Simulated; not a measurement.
An ordered 4-atom cell of KScO2 on the rocksalt lattice (R-3m), relaxed with r2SCAN. The symmetry is R-3m (No. 166, trigonal); conventional cell a = 3.213 Å, c = 18.315 Å, 13.65 Å³ an atom. K is surrounded by 6 O at 2.70 Å; Sc is surrounded by 6 O at 2.15 Å; O is surrounded by 3 Sc at 2.15 Å and 3 K at 2.70 Å.

The axes x, y and z are those of this cell:
```yaml
crystal:
  lattice:
    - [1.60661, 0.92758, 6.10491]
    - [-1.60661, 0.92758, 6.10491]
    - [0.00000, -1.85515, 6.10491]
  atoms:
    - { symbol: K, position: [0.00000, 0.00000, 0.00000] }
    - { symbol: Sc, position: [0.50000, 0.50000, 0.50000] }
    - { symbol: O, position: [0.22597, 0.22597, 0.22597] }
    - { symbol: O, position: [0.77403, 0.77403, 0.77403] }
```

Unstrained: The PBE gap is indirect, 3.681 eV (Γ to F), below the direct gap of 4.164 eV at F. r2SCAN gives an indirect gap of 4.181 eV, from Γ to F; the least direct gap is 4.664 eV at F. With HSE06 the valence top lies at Γ and the conduction bottom at F, 5.362 eV higher; the smallest vertical gap, at F, is 5.894 eV. Meshes: PBE 10×10×10, r2SCAN 10×10×10, HSE06 6×6×6. Strains are changes of length per length. After each strain the atoms were relaxed again with r2SCAN within the symmetry that the strain leaves, so tilts or polar shifts that break it weren't tested; points keep the names that they have in the unstrained zone. Note: simulated data, non-magnetic, for a generated structure that need not be the stable one.

**Question.** Estimate what uniaxial -3.0 % along x, other directions held does to the gap.

**Answer.** PBE: the gap goes from 3.681 to 3.587 eV (-0.094 eV); with r2SCAN the top three valence levels at Γ, grouped 2+1 from the top over 229 meV, become 1+1+1 over 338 meV. r2SCAN: the gap goes from 4.181 to 4.090 eV (-0.091 eV). HSE06: the gap goes from 5.362 to 5.275 eV (-0.087 eV). The r2SCAN energy rises by 9.7 meV an atom.

**Question.** For epitaxial +1.0 % in the xy plane, how far does the free direction move, and what happens to the gap?

**Answer.** The normal strain at zero normal stress is -0.40 %, 0.40 of the in-plane strain with the sign turned. PBE: the gap goes from 3.681 to 3.685 eV (+0.004 eV); with r2SCAN the top three valence levels at Γ, grouped 2+1 from the top over 229 meV, become 2+1 over 185 meV. r2SCAN: the gap goes from 4.181 to 4.180 eV (-0.001 eV). HSE06: the gap goes from 5.362 to 5.362 eV (0.000 eV).

**Question.** Apply isotropic +1.0 % on every length. How far does the gap move, against the unstrained cell?

**Answer.** PBE: the gap goes from 3.681 to 3.669 eV (-0.012 eV). r2SCAN: the gap goes from 4.181 to 4.165 eV (-0.016 eV). HSE06: the gap goes from 5.362 to 5.342 eV (-0.020 eV). The r2SCAN energy rises by 4.1 meV an atom.

**Question.** Apply uniaxial +1.5 % along z, other directions held. How far does the gap move, against the unstrained cell?

**Answer.** PBE: the gap goes from 3.681 to 3.660 eV (-0.021 eV); with r2SCAN the top three valence levels at Γ, grouped 2+1 from the top over 229 meV, become 2+1 over 283 meV. r2SCAN: the gap goes from 4.181 to 4.161 eV (-0.020 eV). HSE06: the gap goes from 5.362 to 5.337 eV (-0.025 eV). The r2SCAN energy rises by 2.0 meV an atom.

The splittings at Γ are without spin-orbit coupling, which regroups them where it is of like size or larger.

Wall-clock times with 4 atoms in the input: PBE single point (5 runs), 2.4 to 5.4 s each; r2SCAN single point (5 runs), 5.5 to 11 s each; HSE06 single point (5 runs), 98 s to 2.1 min each. They ran on 2 threads (processor not recorded). The times give a sense of scale, and aren't a controlled comparison. The program was a development build.
